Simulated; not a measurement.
**CsSb: rattling a relaxed structure**

The structure comes from a generated guess, relaxed at this level; another structure or a mixture of phases may lie lower.

Computed with DFT PBE, scalar-relativistic, plane waves, PAW. Cutoff 420 eV; k points 16×16×10 on the computed 2-atom cell (Γ-centred); Gaussian smearing, width 0.10 eV; no spin polarisation.

The cell below (2 atoms, space group P4/mmm (No. 123)) is relaxed within its symmetry.

```
CELL_PARAMETERS angstrom
3.55730 0.00000 0.00000
0.00000 3.55730 0.00000
0.00000 0.00000 6.09644
ATOMIC_POSITIONS crystal
Cs 0.50000 0.50000 0.50000
Sb 0.00000 0.00000 0.00000
```

For the test a repeat of it with 4 atoms (edges 3.56, 6.10, 7.11 Å) was strained at random (σ = 1.5 % a component), the atoms were moved at random (σ = 0.05 Å), and all was relaxed again on a coarse 6×4×4 mesh (in the run’s order of axes) with 0.10 eV smearing, with no symmetry imposed.

Spin–orbit coupling, which can matter for Sb, is left out.

Question: What happens?

Answer: It doesn't return. The energy falls by 73 meV/atom on that mesh, the volume changes by 8.3 %, and the end has space group Pmmm (No. 47) at a loose tolerance. Relaxed again on a 14×8×6 mesh with 0.10 eV smearing, the new structure lies 96 meV/atom below the first (mesh in the axes of the run's cell; the cell below is made exact in the group named). Space group Pmmm (No. 47), orthorhombic, a = 3.680 Å, b = 6.041 Å, c = 7.761 Å. Cs on its first site has 4 Cs at 3.68–3.88 Å and 8 Sb at 3.82 Å; Cs on its second site is surrounded by 4 Cs at 3.68–3.88 Å and 8 Sb at 4.29 Å; Sb has 1 Sb at 2.91 Å, 2 Sb at 3.68 Å, 4 Cs at 3.82 Å and 4 Cs at 4.29 Å.

```
CELL_PARAMETERS angstrom
3.67976 0.00000 0.00000
0.00000 6.04146 0.00000
0.00000 0.00000 7.76117
ATOMIC_POSITIONS crystal
Cs 0.50000 0.50000 0.00000
Cs 0.50000 0.50000 0.50000
Sb 0.00000 0.00000 0.81267
Sb 0.00000 0.00000 0.18733
```

Wall times, where recorded: PBE single point (4 atoms), 4.5 s; PBE cell relaxation (3 runs, 2 to 4 atoms), 42 s to 2.4 min each. They ran on one thread of AMD EPYC 9R14 (Zen 4). Launch command: `dft run input.yaml --threads 1 --pin off --max-ram 2048MiB --backend cpu --events-out ev --progress --plain --runs-dir out`. Each time covers all that its run computed. The hosts were shared with other jobs. The program was a development build.
